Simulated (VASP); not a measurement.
# Sr3Ti2O7 in VASP: a series of runs

The runs below take Sr3Ti2O7 through relaxation of the atoms, with PBE+D3(BJ).

Everything below comes from runs of VASP 6.6.1. Logs are shortened: lines on timing, memory, paths and dates and some standing lists are left out, and cuts for length are marked.

## 1. The structure

The cell holds a slab with vacuum, 12 atoms: a = 3.913 Å, b = 3.913 Å, c = 28.606 Å, α = 90.00°, β = 90.00°, γ = 90.00°.

The cell was built by a generator and needn't be a form met in nature.

## 2. Relaxation of the atoms, PBE+D3(BJ)

INCAR

```
SYSTEM = Sr3Ti2O7
PREC = Accurate
ENCUT = 520
EDIFF = 1E-7
ISMEAR = 0
SIGMA = 0.05
LREAL = .False.
LASPH = .True.
NELM = 120
ALGO = Normal
ISIF = 2
LWAVE = .False.
LCHARG = .False.
LDIPOL = .True.
IDIPOL = 3
DIPOL = 0.5 0.5 0.500
GGA = PE
IVDW = 12
IBRION = 2
NSW = 90
EDIFFG = -0.02
KPAR = 4
```

KPOINTS

```
Automatic mesh
0
Gamma
  9 9 1
  0 0 0
```

POSCAR

```
Sr3Ti2O7
1.0
    3.9129900000      0.0000000000      0.0000000000
    0.0000000000      3.9129900000      0.0000000000
    0.0000000000      0.0000000000     28.6056577100
Sr O Ti
3 7 2
Direct
    0.0000000000      0.0000000000      0.3632092300
    0.0000000000      0.0000000000      0.5000000000
    0.0000000000      0.0000000000      0.6367907700
    0.5000000000      0.5000000000      0.3632092300
    0.0000000000      0.5000000000      0.4316046100
    0.5000000000      0.0000000000      0.4316046100
    0.5000000000      0.5000000000      0.5000000000
    0.0000000000      0.5000000000      0.5683953900
    0.5000000000      0.0000000000      0.5683953900
    0.5000000000      0.5000000000      0.6367907700
    0.5000000000      0.5000000000      0.4316046100
    0.5000000000      0.5000000000      0.5683953900
```

Potentials or basis: VASP PAW PBE potentials, release 64 (Sr_sv, O, Ti_sv).

Started as:

```sh
> cat potpaw_PBE.64/Sr_sv/POTCAR potpaw_PBE.64/O/POTCAR potpaw_PBE.64/Ti_sv/POTCAR > POTCAR
> mpirun -np 4 vasp_std > vasp.out
```

OUTCAR:

```text
SYSTEM = Sr3Ti2O7
   PREC = Accurate
   ENCUT = 520
   EDIFF = 1E-7
   ISMEAR = 0
   LREAL = .False.
   LASPH = .True.
   NELM = 120
   ISIF = 2
   GGA = PE
   IVDW = 12
   IBRION = 2
   NSW = 90
   EDIFFG = -0.02
 IVDW          = 12

 ion  position               nearest neighbor table
   1  0.000  0.000  0.363-   5 2.77   6 2.77   5 2.77   6 2.77   4 2.77   4 2.77   4 2.77   4 2.77
                            11 3.39  11 3.39  11 3.39  11 3.39   2 3.91
   2  0.000  0.000  0.500-   7 2.77   7 2.77   7 2.77   7 2.77   9 2.77   5 2.77   6 2.77   8 2.77
                             6 2.77   5 2.77   9 2.77   8 2.77  12 3.39  11 3.39  11 3.39  11 3.39
   3  0.000  0.000  0.637-   8 2.77   9 2.77   8 2.77   9 2.77  10 2.77  10 2.77  10 2.77  10 2.77
                            12 3.39  12 3.39  12 3.39  12 3.39   2 3.91
   4  0.500  0.500  0.363-  11 1.96   1 2.77   1 2.77   1 2.77   1 2.77
   5  0.000  0.500  0.432-  11 1.96  11 1.96   1 2.77   1 2.77   2 2.77   2 2.77
   6  0.500  0.000  0.432-  11 1.96  11 1.96   1 2.77   1 2.77   2 2.77   2 2.77
   7  0.500  0.500  0.500-  11 1.96  12 1.96   2 2.77   2 2.77   2 2.77   2 2.77
   8  0.000  0.500  0.568-  12 1.96  12 1.96   3 2.77   3 2.77   2 2.77   2 2.77
   9  0.500  0.000  0.568-  12 1.96  12 1.96   3 2.77   3 2.77   2 2.77   2 2.77
  10  0.500  0.500  0.637-  12 1.96   3 2.77   3 2.77   3 2.77   3 2.77
  11  0.500  0.500  0.432-   4 1.96   5 1.96   6 1.96   6 1.96   5 1.96   7 1.96   1 3.39   1 3.39
                             1 3.39   1 3.39   2 3.39   2 3.39   2 3.39   2 3.39
  12  0.500  0.500  0.568-  10 1.96   9 1.96   8 1.96   9 1.96   8 1.96   7 1.96   3 3.39   3 3.39
                             3 3.39   3 3.39   2 3.39   2 3.39   2 3.39   2 3.39

  LATTYP: Found a simple tetragonal cell.
 ALAT       =     3.9129900000
 C/A-ratio  =     7.3104346574

  Lattice vectors:

 A1 = (   3.9129900000,   0.0000000000,   0.0000000000)
 A2 = (   0.0000000000,   3.9129900000,   0.0000000000)
 A3 = (   0.0000000000,   0.0000000000,  28.6056577100)

Analysis of symmetry for initial positions (statically):
=====================================================================
 Subroutine PRICEL returns:
 Original cell was already a primitive cell.

 Routine SETGRP: Setting up the symmetry group for a
 simple tetragonal supercell.

 Subroutine GETGRP returns: Found 16 space group operations
 (whereof 16 operations were pure point group operations)
 out of a pool of 16 trial point group operations.

The static configuration has the point symmetry D_4h.

Analysis of symmetry for dynamics (positions and initial velocities):
=====================================================================
 Subroutine PRICEL returns:
 Original cell was already a primitive cell.

 Routine SETGRP: Setting up the symmetry group for a
 simple tetragonal supercell.

 Subroutine GETGRP returns: Found 16 space group operations
 (whereof 16 operations were pure point group operations)
 out of a pool of 16 trial point group operations.

The dynamic configuration has the point symmetry D_4h.

 Subroutine INISYM returns: Found 16 space group operations
 (whereof 16 operations are pure point group operations),
 and found     1 'primitive' translations

[... 135 lines left out ...]
 conjugate gradient relaxation of ions
 non-spin polarized calculation
 Gauss-broadening in eV      SIGMA  =   0.05
  energy-cutoff  :      520.00
  volume of cell :      438.00
 maximum number of plane-waves:     11843
 NGX is ok and might be reduce to    30
   NGX = 15   NGY = 15   NGZ =107

--------------------------------------- Ionic step        1  -------------------------------------------

 number of electron      96.0000013 magnetization

 Free energy of the ion-electron system (eV)
  ---------------------------------------------------
  ext. energy  EPLUGINS =         0.00000000
  ---------------------------------------------------
  free energy    TOTEN  =       -91.03303457 eV

  energy without entropy =      -91.03303457  energy(sigma->0) =      -91.03303457

------------------------ aborting loop because EDIFF is reached ----------------------------------------

 Edisp (eV)   -2.45969

 E8    (eV) :    -1.1210
[... 135 lines left out ...]
  FREE ENERGIE OF THE ION-ELECTRON SYSTEM (eV)
  ---------------------------------------------------
  free  energy   TOTEN  =       -93.7723257513 eV

  energy  without entropy=      -93.7723257513  energy(sigma->0) =      -93.77232575

 dipolmoment           0.000000      0.000000      0.000000 electrons x Angstroem

[... ionic steps 4 to 9 ...]

--------------------------------------- Ionic step       10  -------------------------------------------

 number of electron      96.0000003 magnetization

------------------------ aborting loop because EDIFF is reached ----------------------------------------
[... 95 lines left out ...]
--------------------------------------- Ionic step       12  -------------------------------------------

 number of electron      96.0000009 magnetization

 dipolmoment           0.000000      0.000000     -0.000000 electrons x Angstroem

 Free energy of the ion-electron system (eV)
  ---------------------------------------------------
  ext. energy  EPLUGINS =         0.00000000
  ---------------------------------------------------
  free energy    TOTEN  =       -91.33053569 eV

  energy without entropy =      -91.33053569  energy(sigma->0) =      -91.33053569

 E-fermi :  -0.9271     XC(G=0):  -4.3155

 val. band max:       -1.2890289383   @ k =   0.4444   0.0000   0.0000
 cond. band min:       0.6728972231   @ k =   0.0000   0.0000   0.0000
 fundamental gap:      1.9619261614
 Fermi energy:        -0.9270728841

 k-point     1 :       0.0000    0.0000    0.0000
  band No.  band energies     occupation
      1     -57.5213      2.00000
      2     -57.5209      2.00000
      3     -34.6236      2.00000
      4     -34.6234      2.00000
      5     -33.9849      2.00000
      6     -33.8146      2.00000
[... 889 lines left out ...]
     56       4.4893      0.00000
     57       4.6866      0.00000

------------------------ aborting loop because EDIFF is reached ----------------------------------------

 vacuum level on the upper side and lower side of the slab       (xc-potential included)        -0.007        -0.007

 Edisp (eV)   -2.48496

 E8    (eV) :    -1.1350

  FORCE on cell =-STRESS in cart. coord.  units (eV):
  Direction    XX          YY          ZZ          XY          YZ          ZX
  --------------------------------------------------------------------------------------
  -------------------------------------------------------------------------------------
  Total      -2.55953    -2.55953    -0.18062     0.00000     0.00000     0.00000
  in kB      -9.36272    -9.36272    -0.66069     0.00000     0.00000     0.00000
  external pressure =       -6.46 kB  Pullay stress =        0.00 kB
[... 27 lines left out ...]
  FREE ENERGIE OF THE ION-ELECTRON SYSTEM (eV)
  ---------------------------------------------------
  free  energy   TOTEN  =       -93.8154944440 eV

  energy  without entropy=      -93.8154944440  energy(sigma->0) =      -93.81549444

 reached required accuracy - stopping structural energy minimisation

 vacuum level on the upper side and lower side of the slab         2.653         2.653
```

CONTCAR:

```text
Sr3Ti2O7
   1.00000000000000
     3.9129900000000002    0.0000000000000000    0.0000000000000000
     0.0000000000000000    3.9129900000000002    0.0000000000000000
     0.0000000000000000    0.0000000000000000   28.6056577099999991
  Sr              O               Ti
     3     7     2
Direct
     0.0000000000000000    0.0000000000000000    0.3692389300380117
     0.0000000000000000    0.0000000000000000    0.5000000000000000
     1.0000000000000000    1.0000000000000000    0.6307610699619881
     0.5000000000000000    0.5000000000000000    0.3620434580126924
     0.0000000000000000    0.5000000000000000    0.4310276418275250
     0.5000000000000000    0.0000000000000000    0.4310276418275250
     0.5000000000000000    0.5000000000000000    0.5000000000000000
     0.0000000000000000    0.5000000000000000    0.5689723581724749
     0.5000000000000000    0.0000000000000000    0.5689723581724749
     0.5000000000000000    0.5000000000000000    0.6379565419873071
     0.5000000000000000    0.5000000000000000    0.4297024003930740
     0.5000000000000000    0.5000000000000000    0.5702975996069259

  0.00000000E+00  0.00000000E+00  0.00000000E+00
  0.00000000E+00  0.00000000E+00  0.00000000E+00
  0.00000000E+00  0.00000000E+00  0.00000000E+00
  0.00000000E+00  0.00000000E+00  0.00000000E+00
  0.00000000E+00  0.00000000E+00  0.00000000E+00
  0.00000000E+00  0.00000000E+00  0.00000000E+00
  0.00000000E+00  0.00000000E+00  0.00000000E+00
  0.00000000E+00  0.00000000E+00  0.00000000E+00
  0.00000000E+00  0.00000000E+00  0.00000000E+00
  0.00000000E+00  0.00000000E+00  0.00000000E+00
  0.00000000E+00  0.00000000E+00  0.00000000E+00
  0.00000000E+00  0.00000000E+00  0.00000000E+00
```

Wall time 25 min (4 MPI ranks of Intel Xeon Platinum 8559C (Emerald Rapids), shared host); peak memory 0.71 GiB.

What came out:

```yaml
Free_energy: -93.8155 eV
Energy_gained_by_relaxing: 26.9 meV/atom
Ionic_steps: 12
Largest_force_after_relaxing: 0.017 eV/Å
Band_gap_on_the_k_mesh: 1.96 eV, indirect (least direct gap 2.16 eV)
Dispersion_energy_per_atom: -0.207 eV
```

Forces in eV/Å, atoms in the order of the input:
```
Sr   0.000  0.000  0.013
Sr   0.000  0.000  0.000
Sr   0.000  0.000 -0.013
O    0.000  0.000 -0.008
O    0.000  0.000 -0.011
O    0.000  0.000 -0.011
O    0.000  0.000  0.000
O    0.000  0.000  0.011
O    0.000  0.000  0.011
O    0.000  0.000  0.008
Ti   0.000  0.000  0.017
Ti   0.000  0.000 -0.017
```

Step by step:
| step | energy change (eV) | largest force (eV/Å) | pressure (GPa) |
| --- | --- | --- | --- |
| 1 | 0.0000 | 1.4080 | -1.22 |
| 2 | -0.2305 | 0.7439 | -1.33 |
| 3 | -0.2796 | 0.4505 | -1.36 |
| 4 | -0.3103 | 0.1889 | -1.07 |
| 5 | -0.3172 | 0.3100 | -0.84 |
| 6 | -0.3174 | 0.2627 | -0.73 |
| 7 | -0.3210 | 0.0512 | -0.78 |
| 8 | -0.3215 | 0.0301 | -0.76 |
| 9 | -0.3219 | 0.0460 | -0.70 |
| 10 | -0.3222 | 0.0349 | -0.70 |
| 11 | -0.3226 | 0.0601 | -0.67 |
| 12 | -0.3228 | 0.0165 | -0.65 |

Final structure:
```
CELL_PARAMETERS angstrom
3.91299 0.00000 0.00000
0.00000 3.91299 0.00000
0.00000 0.00000 28.60566
ATOMIC_POSITIONS crystal
Sr 0.00000 0.00000 0.36924
Sr 0.00000 0.00000 0.50000
Sr 0.00000 0.00000 0.63076
O 0.50000 0.50000 0.36204
O 0.00000 0.50000 0.43103
O 0.50000 0.00000 0.43103
O 0.50000 0.50000 0.50000
O 0.00000 0.50000 0.56897
O 0.50000 0.00000 0.56897
O 0.50000 0.50000 0.63796
Ti 0.50000 0.50000 0.42970
Ti 0.50000 0.50000 0.57030
```

## 3. Relaxation of the atoms, PBE+D3(BJ)

INCAR

```
ALGO     = Normal         # electronic algorithm
DIPOL    = 0.5 0.5 0.500
EDIFF    = 1E-6           # SCF threshold, eV
EDIFFG   = -0.02          # ionic threshold
ENCUT    = 520            # plane-wave cutoff, eV
GGA      = PE             # functional
IBRION   = 2              # ionic algorithm
IDIPOL   = 3            
ISIF     = 2              # what is computed and relaxed
ISMEAR   = 0              # smearing method
IVDW     = 12             # dispersion correction
KPAR     = 4            
LASPH    = T              # aspherical terms in the spheres
LCHARG   = F              # write CHGCAR
LDIPOL   = T            
LREAL    = F              # projectors in reciprocal space
LWAVE    = F              # write WAVECAR
NELM     = 120            # most SCF steps
NSW      = 90             # ionic steps
PREC     = Accurate       # precision mode
SIGMA    = 0.05           # smearing width, eV
```

KPOINTS

```
k-points
0
Gamma
  9 9 1
```

POSCAR is that of step 2.

Potentials or basis: VASP PAW PBE potentials, release 64 (Sr_sv, O, Ti_sv).

Started as:

```sh
> cat potpaw_PBE.64/Sr_sv/POTCAR potpaw_PBE.64/O/POTCAR potpaw_PBE.64/Ti_sv/POTCAR > POTCAR
> mpirun -np 4 vasp_std > vasp.out
```

Wall time 16 min (4 MPI ranks of Intel Xeon Platinum 8559C (Emerald Rapids), shared host); peak memory 0.72 GiB.

Results (log left out):

* Free energy: -93.8155 eV
* Energy gained by relaxing: 26.9 meV/atom
* Ionic steps: 12
* Largest force after relaxing: 0.018 eV/Å
* Band gap on the k mesh: 1.96 eV, indirect (least direct gap 2.16 eV)
* Dispersion energy per atom: -0.207 eV

Forces on the atoms (eV/Å):
```
Sr   0.000  0.000  0.013
Sr   0.000  0.000  0.000
Sr   0.000  0.000 -0.013
O    0.000  0.000 -0.008
O    0.000  0.000 -0.012
O    0.000  0.000 -0.012
O    0.000  0.000  0.000
O    0.000  0.000  0.012
O    0.000  0.000  0.012
O    0.000  0.000  0.008
Ti   0.000  0.000  0.018
Ti   0.000  0.000 -0.018
```

The path:
| step | energy change (eV) | largest force (eV/Å) | pressure (GPa) |
| --- | --- | --- | --- |
| 1 | 0.0000 | 1.4080 | -1.22 |
| 2 | -0.2305 | 0.7438 | -1.33 |
| 3 | -0.2796 | 0.4503 | -1.36 |
| 4 | -0.3103 | 0.1888 | -1.07 |
| 5 | -0.3172 | 0.3100 | -0.84 |
| 6 | -0.3174 | 0.2628 | -0.73 |
| 7 | -0.3210 | 0.0516 | -0.78 |
| 8 | -0.3215 | 0.0305 | -0.76 |
| 9 | -0.3219 | 0.0472 | -0.70 |
| 10 | -0.3222 | 0.0355 | -0.70 |
| 11 | -0.3226 | 0.0610 | -0.66 |
| 12 | -0.3228 | 0.0181 | -0.64 |

Final structure:
```
Sr O Ti
1.0
     3.91299    0.00000    0.00000
     0.00000    3.91299    0.00000
     0.00000    0.00000   28.60566
Sr O Ti
3 7 2
Direct
  0.00000 0.00000 0.36925
  0.00000 0.00000 0.50000
  0.00000 0.00000 0.63075
  0.50000 0.50000 0.36205
  0.00000 0.50000 0.43104
  0.50000 0.00000 0.43104
  0.50000 0.50000 0.50000
  0.00000 0.50000 0.56896
  0.50000 0.00000 0.56896
  0.50000 0.50000 0.63795
  0.50000 0.50000 0.42971
  0.50000 0.50000 0.57029
```

Levels at points of the mesh, in eV from the valence-band top:
```csv
k point,band 46,band 47,band 48,band 49,band 50,band 51
"(0.00, 0.00, 0.00)",-0.34,-0.20,-0.20,1.96,2.03,2.74
```

PBE gaps usually lie below the measured ones, often by a third to a half.
